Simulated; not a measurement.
## Ionic part of the dielectric constant of Be$_{5}$ZnO$_{6}$, mode by mode

Level of theory: DFT PBE, scalar-relativistic, plane waves, PAW. Plane waves to 420 eV; Γ-centred k mesh 6×6×6; fixed occupations. No spin polarisation. Phonons by linear response, acoustic sum rule imposed.

Space group P31m (No. 157), trigonal, a = 4.866 Å, c = 4.535 Å. Around Be on a site of symmetry 3 lie 4 O at 1.63–1.69 Å; around Be on a site of symmetry m lie 4 O at 1.65–1.72 Å; Zn is surrounded by 4 O at 1.95–1.98 Å; around O on a site of symmetry 3 lie 4 Be at 1.69–1.70 Å; O on a site of symmetry 3m is surrounded by 3 Be at 1.72 Å and 1 Zn at 1.98 Å; O on a site of symmetry m has 3 Be at 1.63–1.65 Å and 1 Zn at 1.95 Å.

The structure comes from a generated guess, relaxed at this level; another structure or a mixture of phases may lie lower.

The primitive cell has V = 92.99 Å³ and ε∞,xx = 3.318. Each polar mode adds Δε = (4.92064×10⁷/V)·S/ν² along x, with S its oscillator strength in e²/amu, ν in cm⁻¹ and V in Å³.

Task: From these modes, find each Δε and ε0,xx.
```csv
ν (cm⁻¹),S_xx (e²/amu)
206.62,0.03971
370.54,0.03542
467.67,0.00137
513.81,0.00276
521.09,0.2246
552.85,0.5052
580.32,0.8616
631.00,0.2046
667.59,0.04963
764.35,1.038
790.61,0.2622
```

Result:
| ν (cm⁻¹) | Δε |
| --- | --- |
| 206.62 | 0.49 |
| 370.54 | 0.14 |
| 467.67 | 0.00 |
| 513.81 | 0.01 |
| 521.09 | 0.44 |
| 552.85 | 0.87 |
| 580.32 | 1.35 |
| 631.00 | 0.27 |
| 667.59 | 0.06 |
| 764.35 | 0.94 |
| 790.61 | 0.22 |

The sum is 4.79, so ε0,xx = 8.11; the run's tensor has 8.11.

Task: Where do the longitudinal modes lie for a wave vector along x?

Result: At 212.67, 373.07, 467.72, 513.85, 526.02, 561.99, 619.25, 660.11, 682.55, 785.45, 991.10 cm⁻¹. The Lyddane–Sachs–Teller product Π(ν_LO/ν_TO)² = 2.45 agrees with ε0/ε∞ = 2.45.

Cost: the PBE phonon run behind this needed 22 min of wall time on one thread of Intel Xeon at 2.5 GHz (Skylake/Cascade Lake), with a peak memory of 1.8 GiB. Command: `dft run input.yaml --threads 1 --pin off --max-ram 2560MiB --backend cpu --events-out ev --progress --plain --runs-dir out`. The host was shared, so the time is rough. The program was a development build.
